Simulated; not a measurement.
All numbers below come from DFT PBE, scalar-relativistic, plane waves, PAW. All cells share a 420 eV cutoff and Γ-centred k meshes spaced at most about 0.3 Å⁻¹ (about 0.25 or finer for metals, 2π included). No spin polarisation in the final relaxations.

These are static total energies at zero pressure. All come from trial cells, and lower structures may exist.

Question: Which of these relaxed structures of ScW₃ is the lowest in energy?
A.

```cif
data_structure
_symmetry_space_group_name_H-M 'Pm-3m'
_symmetry_Int_Tables_number 221
_cell_length_a 4.1115
_cell_length_b 4.1115
_cell_length_c 4.1115
_cell_angle_alpha 90.000
_cell_angle_beta 90.000
_cell_angle_gamma 90.000
_cell_volume 69.50
loop_
_atom_site_label
_atom_site_type_symbol
_atom_site_symmetry_multiplicity
_atom_site_Wyckoff_symbol
_atom_site_fract_x
_atom_site_fract_y
_atom_site_fract_z
_atom_site_occupancy
Sc1 Sc 1 a 0.00000 0.00000 0.00000 1
W1 W 3 c 0.00000 0.50000 0.50000 1
```

B.

```cif
data_structure
_symmetry_space_group_name_H-M 'Pm-3n'
_symmetry_Int_Tables_number 223
_cell_length_a 5.1565
_cell_length_b 5.1565
_cell_length_c 5.1565
_cell_angle_alpha 90.000
_cell_angle_beta 90.000
_cell_angle_gamma 90.000
_cell_volume 137.11
loop_
_atom_site_label
_atom_site_type_symbol
_atom_site_symmetry_multiplicity
_atom_site_Wyckoff_symbol
_atom_site_fract_x
_atom_site_fract_y
_atom_site_fract_z
_atom_site_occupancy
Sc1 Sc 2 a 0.00000 0.00000 0.00000 1
W1 W 6 c 0.25000 0.00000 0.50000 1
```

C.

```cif
data_structure
_symmetry_space_group_name_H-M 'P4/mmm'
_symmetry_Int_Tables_number 123
_cell_length_a 4.6424
_cell_length_b 4.6424
_cell_length_c 3.1286
_cell_angle_alpha 90.000
_cell_angle_beta 90.000
_cell_angle_gamma 90.000
_cell_volume 67.43
loop_
_atom_site_label
_atom_site_type_symbol
_atom_site_symmetry_multiplicity
_atom_site_Wyckoff_symbol
_atom_site_fract_x
_atom_site_fract_y
_atom_site_fract_z
_atom_site_occupancy
Sc1 Sc 1 a 0.00000 0.00000 0.00000 1
W1 W 1 c 0.50000 0.50000 0.00000 1
W2 W 2 e 0.00000 0.50000 0.50000 1
```

D.

```cif
data_structure
_symmetry_space_group_name_H-M 'Fm-3m'
_symmetry_Int_Tables_number 225
_cell_length_a 6.4555
_cell_length_b 6.4555
_cell_length_c 6.4555
_cell_angle_alpha 90.000
_cell_angle_beta 90.000
_cell_angle_gamma 90.000
_cell_volume 269.03
loop_
_atom_site_label
_atom_site_type_symbol
_atom_site_symmetry_multiplicity
_atom_site_Wyckoff_symbol
_atom_site_fract_x
_atom_site_fract_y
_atom_site_fract_z
_atom_site_occupancy
Sc1 Sc 4 a 0.00000 0.00000 0.00000 1
W1 W 8 c 0.25000 0.75000 0.75000 1
W2 W 4 b 0.50000 0.00000 0.00000 1
```

Answer: D. It has the BiF3 (D0_3) type, space group Fm-3m (No. 225); the next, C, with space group P4/mmm (No. 123), lies 57 meV/atom higher. Counting all near atoms (those within 1.25 times the shortest distance at each site; a plus sign parts nearer from farther groups), the lowest and the next both have Sc 8+6, W 8+6. Even the lowest lies +0.22 eV/atom against the elements.

These runs have no spin–orbit coupling, which can matter for W. With atoms moved at random, P4/mmm came back. Other cells relaxed within their symmetry can be saddle points. Some types were kept out of the candidates beforehand, so the set may lack a known form.

Run times: 4 of the runs behind this (PBE cell relaxation; inputs of 4 to 8 atoms) needed 50 to 78 s of wall time each, on one thread of Intel Xeon at 2.7 GHz. Launch command: `dft run input.yaml --threads 1 --pin off --max-ram 2560MiB --backend cpu --events-out ev --progress --plain --runs-dir out`. The hosts were shared, and the program was a development build.
